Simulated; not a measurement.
Method: DFT PBE, scalar-relativistic, plane waves, PAW. Several structures of Si₄N were relaxed, and the powder pattern of one of them was computed from 10° to 70° in 2θ (λ = 1.5406 Å; lines under 1 % are left out).

Cu Kα1 powder pattern (kinematic, no thermal factors).
2θ (°) (relative intensity): 19.84 (2), 24.50 (15), 25.49 (100), 31.51 (47), 37.03 (5), 40.31 (20), 40.48 (3), 40.95 (19), 43.73 (39), 45.51 (27), 49.78 (3), 50.21 (4), 52.36 (4), 53.60 (6), 54.89 (57), 56.41 (18), 58.11 (1), 60.49 (8), 62.24 (1), 62.40 (10), 62.52 (2), 65.79 (7), 68.74 (3), 69.73 (2)

Question: Which structure gives it?
A.

```cif
data_structure
_symmetry_space_group_name_H-M 'R-3m:H'
_symmetry_Int_Tables_number 166
_cell_length_a 2.8350
_cell_length_b 2.8350
_cell_length_c 26.6635
_cell_angle_alpha 90.000
_cell_angle_beta 90.000
_cell_angle_gamma 120.000
_cell_volume 185.60
loop_
_atom_site_label
_atom_site_type_symbol
_atom_site_symmetry_multiplicity
_atom_site_Wyckoff_symbol
_atom_site_fract_x
_atom_site_fract_y
_atom_site_fract_z
_atom_site_occupancy
Si1 Si 6 c 0.33333 0.66667 0.04945 1
Si2 Si 6 c 0.66667 0.33333 0.12425 1
N1 N 3 a 0.00000 0.00000 0.00000 1
```

B.

```cif
data_structure
_symmetry_space_group_name_H-M 'Immm'
_symmetry_Int_Tables_number 71
_cell_length_a 3.9828
_cell_length_b 5.6736
_cell_length_c 7.2621
_cell_angle_alpha 90.000
_cell_angle_beta 90.000
_cell_angle_gamma 90.000
_cell_volume 164.10
loop_
_atom_site_label
_atom_site_type_symbol
_atom_site_symmetry_multiplicity
_atom_site_Wyckoff_symbol
_atom_site_fract_x
_atom_site_fract_y
_atom_site_fract_z
_atom_site_occupancy
Si1 Si 8 l 0.00000 0.73086 0.16283 1
N1 N 2 a 0.00000 0.00000 0.00000 1
```

C.

```cif
data_structure
_symmetry_space_group_name_H-M 'Pm-3m'
_symmetry_Int_Tables_number 221
_cell_length_a 4.0387
_cell_length_b 4.0387
_cell_length_c 4.0387
_cell_angle_alpha 90.000
_cell_angle_beta 90.000
_cell_angle_gamma 90.000
_cell_volume 65.88
loop_
_atom_site_label
_atom_site_type_symbol
_atom_site_symmetry_multiplicity
_atom_site_Wyckoff_symbol
_atom_site_fract_x
_atom_site_fract_y
_atom_site_fract_z
_atom_site_occupancy
Si1 Si 3 d 0.50000 0.00000 0.00000 1
Si2 Si 1 b 0.50000 0.50000 0.50000 1
N1 N 1 a 0.00000 0.00000 0.00000 1
```

D.

```cif
data_structure
_symmetry_space_group_name_H-M 'R3m:H'
_symmetry_Int_Tables_number 160
_cell_length_a 6.7065
_cell_length_b 6.7065
_cell_length_c 5.3563
_cell_angle_alpha 90.000
_cell_angle_beta 90.000
_cell_angle_gamma 120.000
_cell_volume 208.63
loop_
_atom_site_label
_atom_site_type_symbol
_atom_site_symmetry_multiplicity
_atom_site_Wyckoff_symbol
_atom_site_fract_x
_atom_site_fract_y
_atom_site_fract_z
_atom_site_occupancy
Si1 Si 9 b 0.18279 0.81721 0.52932 1
Si2 Si 3 a 0.00000 0.00000 0.32318 1
N1 N 3 a 0.00000 0.00000 0.99135 1
```

Answer: B. Its strongest line, at 2θ = 25.49°, has d = λ/(2 sin θ) = 3.492 Å and is the (1 0 1) reflection of the conventional Immm cell with a = 3.983 Å, b = 5.674 Å, c = 7.262 Å. The others have their strongest lines at 40.4° (A); 38.6° (C); 35.1° (D).

The cells needn't be stable.
